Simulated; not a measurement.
## How settings move the results for SbRu

```xyz
2
Lattice="0.0000 2.6942 2.6942 2.6942 0.0000 2.6942 2.6942 2.6942 0.0000" Properties=species:S:1:pos:R:3 pbc="T T T"
Ru    0.0000    0.0000    0.0000
Sb    2.6942    2.6942    2.6942
```

Atom numbers follow the list: Ru1, Sb2.

The structure comes from a relaxation in the same program, started in the rocksalt type, and has space group Fm-3m. Whether it is a known phase or the ground state wasn't checked.

Spin polarisation is left out, and whether a magnetic state lies lower isn't shown here.

No spin–orbit coupling, which matters for the heavy atoms here.

Theory: DFT, PBE, PAW with the program's default frozen-core files, scalar-relativistic.

Numerical set-up: a Γ-centred 12×12×12 k mesh, Fermi–Dirac smearing of 0.08 eV, cutoff 420 eV, no spin polarisation. One setting is then changed at a time.

| k mesh | free energy less the base's (meV/atom) | P (GPa) |
| --- | --- | --- |
| 12×12×12 (base) | 0.0 | 0.03 |
| 4×4×4 | -10.3 | -0.36 |
| 6×6×6 | ? | -0.30 |
| 9×9×9 | ? | 0.04 |
| 17×17×17 | -0.5 | 0.00 |

**Question.** Give the missing entry: row "9×9×9", column "free energy less the base's (meV/atom)".

**Answer.** 2.2.

**Question.** Give the missing entry: row "6×6×6", column "free energy less the base's (meV/atom)".

**Answer.** -12.1.

Timing: 5 timed runs behind this (inputs of 2 atoms) took 2.3 to 18 s of wall time each (median 3.5 s), on one thread of Arm Neoverse V1 or Arm Neoverse V2. Launch command: `dft run input.yaml --threads 1 --pin off --max-ram 2048MiB --backend cpu --events-out ev --progress --plain --runs-dir out`. The hosts were shared with other jobs. The program was a development build.
